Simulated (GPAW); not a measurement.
Runs of GPAW 26.7.0 on Si. It takes space group P6/mmm (No. 191, hexagonal). The conventional cell has a = 4.121 Å, b = 4.121 Å, c = 2.655 Å, α = 90.00°, β = 90.00°, γ = 120.00°. Si (site symmetry -6m2) has 5 Si at 2.38 to 2.65 Å as nearest neighbours. The cell was built by a generator and needn't be a form met in nature.

```csv
task,level,potentials or basis,cell,optimizer,fmax,max steps,convergence,eigensolver,gap on the mesh (eV),pressure (GPa),relaxed volume (Å³/atom)
relaxation of cell and atoms,PBEsol+D3(BJ),"PAW data sets generated in the run's folder for this functional, pw",relaxed,FIRE,0.01 eV/Å,60,density=1e-05 forces=0.0001,-,none,0.0,18.63
relaxation of cell and atoms,BLYP,"PAW data sets generated in the run's folder for this functional, pw",relaxed,LBFGS,0.02 eV/Å,40,density=1e-05 forces=0.0001,davidson,none,0.0,20.68
band structure,r2SCAN,"GPAW PAW data sets (gpaw-data 1.2.1), pw",as given,-,-,-,-,-,-,-0.7,-
band structure,BLYP,"PAW data sets generated in the run's folder for this functional, pw",as given,-,-,-,-,davidson,-,(a),-
```

Alike in all rows: no spin polarisation; k mesh 8 × 8 × 10; cutoff (eV) 600; smearing fermi-dirac 0.05 eV.

Task: Estimate the missing entries.

Result: (a) 4.2.

Caveats: the real-space grid changes only in steps as the cell moves (some runs); pairwise dispersion overbinds metals, which lowers pressure and volume (some runs); the PAW data sets were made with another functional, which shifts forces and pressure a little (some runs).

A k mesh can miss the band edges.

A gap of «none» marks a metal or a gap under the smearing width.

Not every run made on this cell is shown here.

Wall-clock times with 2 atoms in the input: BLYP band structure, 39 s; BLYP cell relaxation, 1.9 min; r2SCAN band structure, 2.1 min; PBEsol+D3(BJ) cell relaxation, 4.1 min. They ran on one thread of Arm Neoverse V1. Each time covers all that its run computed. The hosts were shared, so the times are rough.
